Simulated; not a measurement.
# NbTl3Se4: the cost of one run

Program: an electronic-structure code. Level of theory: DFT PBE+D3(BJ), scalar-relativistic, plane waves, PAW. These are calculated values, not measurements.

### 1 Starting point

It takes space group I-43m (No. 217, cubic). Conventional cell: a = 7.958 Å, b = 7.958 Å, c = 7.958 Å, α = 90.00°, β = 90.00°, γ = 90.00°. Nb (site symmetry -43m) has 4 Se at 2.41 Å as nearest neighbours. Around Tl (site symmetry -42m) lie 4 Se at 3.25 Å. Around Se (site symmetry 3m) lie 1 Nb at 2.41 Å and 3 Tl at 3.25 Å.

As a file:

```cif
data_structure
_symmetry_space_group_name_H-M 'P 1'
_symmetry_Int_Tables_number 1
_cell_length_a 6.8914
_cell_length_b 6.8914
_cell_length_c 6.8914
_cell_angle_alpha 109.471
_cell_angle_beta 109.471
_cell_angle_gamma 109.471
_cell_volume 251.94
loop_
_atom_site_label
_atom_site_type_symbol
_atom_site_fract_x
_atom_site_fract_y
_atom_site_fract_z
_atom_site_occupancy
Nb1 Nb 0.00000 0.00000 0.00000 1
Tl1 Tl 0.50000 0.50000 0.00000 1
Tl2 Tl 0.50000 0.00000 0.50000 1
Tl3 Tl 0.00000 0.50000 0.50000 1
Se1 Se 0.64970 0.64970 0.64970 1
Se2 Se 0.35030 0.00000 0.00000 1
Se3 Se 0.00000 0.35030 0.00000 1
Se4 Se 0.00000 0.00000 0.35030 1
```

Source of the structure: the Materials Project (structure only).

### 2 Quick check of gap, pressure and forces

input.yaml

```yaml
crystal:
  lattice:
    - [-3.97875334, 3.97875334, 3.97875334]
    - [3.97875334, -3.97875334, 3.97875334]
    - [3.97875334, 3.97875334, -3.97875334]
  atoms:
    - { symbol: Nb, position: [0.0, 0.0, 0.0] }
    - { symbol: Tl, position: [0.5, 0.5, 0.0] }
    - { symbol: Tl, position: [0.5, 0.0, 0.5] }
    - { symbol: Tl, position: [0.0, 0.5, 0.5] }
    - { symbol: Se, position: [0.64970412, 0.64970412, 0.64970412] }
    - { symbol: Se, position: [0.35029588, 0.0, 0.0] }
    - { symbol: Se, position: [0.0, 0.35029588, 0.0] }
    - { symbol: Se, position: [0.0, 0.0, 0.35029588] }
basis:
  ecutwfc: 420
kpoints:
  mp_grid: { grid: [4, 4, 4] }
hamiltonian:
  xc: pbe
  dispersion: d3bj
scf:
  occupations: { method: gaussian, width: 0.1 }
output:
  forces: true
  stress: true
  eigenvalues: true
```

Launch:

```console
> dft run input.yaml --threads 4 --pin off --max-ram 5120MiB --backend cpu --events-out ev --progress --plain --runs-dir out
```

**Question.** How long does this run take on 4 threads of an Arm CPU, shared host, and how much memory does it need?

About 5.2 s, with a peak of 0.73 GiB.
